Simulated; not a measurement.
**Mg₂BeS₅: competing structures**

Theory: DFT PBE, scalar-relativistic, plane waves, PAW. Settings: cutoff 420 eV, Γ-centred meshes spaced at most about 0.3 Å⁻¹, and about 0.25 Å⁻¹ or finer for metals (2π included), Gaussian smearing. No spin polarisation.

Energies over the elements count from the elements' standard structures at the same level, with no fitted energy shifts.

All energies are static (0 K, no zero-point motion). Larger cells and other orderings weren't all tried, so the list isn't exhaustive. No dispersion correction is applied, so the spacing and binding between layers, chains or molecules are poorly described (Fmm2, Cmcm), and this can change margins and order among such cells. The reference form of S is held partly by dispersion forces, which this level lacks.

Invented guesses were relaxed alike, and ends that match in structure were merged. ΔE counts from the first row. Coordination counts S atoms around Be and Mg (those within 1.25 times the shortest such distance or 1.15 times the sum of covalent radii, 1.27 where that leaves under three; a plus sign parts nearer from farther groups; a slash parts the counts of unlike sites). The ends were matched against large subsets of the Crystallography Open Database and the Materials Project, so a missing match doesn't prove that a structure is unreported.

| # | reached from | type and space group | atoms | Å³/atom | coordination | ΔE (meV/atom) | gap on mesh (eV) | in databases |
| --- | --- | --- | --- | --- | --- | --- | --- | --- |
| 1 | a relaxed cell, shaken at random and relaxed again | P1 (No. 1) | 8 | 18.6 | Mg 6, Be 4 | 0 | 0.00 | no match |
| 2 | random cell | I4/mmm (No. 139) | 8 | 17.0 | Mg 4+2, Be 2+4 | 69 | 0.00 | no match |
| 3 | Bi2CO5 type (Fmm2) | Fmm2 (No. 42) | 8 | 17.5 | Mg 5, Be 1+2+2 | 112 | 0.00 | no match |
| 4 | a cell proposed by chemical analogy | Cmcm (No. 63) | 16 | 26.7 | Mg 5, Be 2 | 145 | 0.00 | no match |
| 5 | a cell proposed by chemical analogy | P3m1 (No. 156) | 8 | 19.7 | Mg 3+3/6, Be 1+3 | 169 | 0.00 | no match |

The lowest: Space group P1 (No. 1), triclinic, a = 3.623 Å, b = 3.762 Å, c = 11.029 Å, α = 90.1°, β = 98.6°, γ = 90.4°. Mg on its first site has 6 S at 2.45–2.70 Å; Mg on its second site has 6 S at 2.46–2.69 Å; Be is surrounded by 2 S at 2.12 Å and 2 S at 2.25–2.33 Å; S on its first site is surrounded by 2 Be at 2.12 Å and 2 Mg at 2.45–2.46 Å; S on its second site is surrounded by 1 Be at 2.25 Å and 4 Mg at 2.58–2.67 Å; 3 more sites not described. Its energy over the elements is −0.72 eV/atom. It lies below the elements, which doesn't yet make it stable against other compounds or structures. An observed structure of this formula, if there is one, may be missing.

Space group P1 (No. 1). a = 3.623 Å, b = 3.762 Å, c = 11.029 Å, α = 90.13°, β = 98.59°, γ = 90.39°
| atom | site | symmetry | x | y | z |
| --- | --- | --- | --- | --- | --- |
| Mg | 1a | 1 | 0.9356 | 0.9821 | 0.2235 |
| Mg | 1a | 1 | 0.7437 | 0.9383 | 0.7763 |
| Be | 1a | 1 | 0.3412 | 0.5954 | 0.9958 |
| S | 1a | 1 | 0.8450 | 0.8863 | 0.0012 |
| S | 1a | 1 | 0.2541 | 0.4247 | 0.7981 |
| S | 1a | 1 | 0.6409 | 0.8174 | 0.5329 |
| S | 1a | 1 | 0.4289 | 0.4689 | 0.2048 |
| S | 1a | 1 | 0.0285 | 0.1048 | 0.4673 |

The second: Space group I4/mmm (No. 139), tetragonal, a = 4.909 Å, c = 11.288 Å. Mg is surrounded by 4 S at 2.53 Å and 2 S at 2.82 Å; Be has 2 S at 2.21 Å and 4 S at 2.45 Å; around S on a site of symmetry 4mm lie 1 Be at 2.21 Å and 4 Mg at 2.53 Å; around S on a site of symmetry mmm lie 2 Be at 2.45 Å, 2 S at 2.45 Å and 2 Mg at 2.82 Å; 1 more site not described. Counting S atoms around Be and Mg, the first has Mg 6, Be 4 and the second has Mg 4+2, Be 2+4. The first holds S–S pairs (shortest 1.99 Å); in the second the shortest S–S distance is 2.45 Å, near bonding range too. Cells relaxed within their symmetry can be saddle points. Some structure types and database cells were kept out of the candidates from the start, so a known form may be missing.
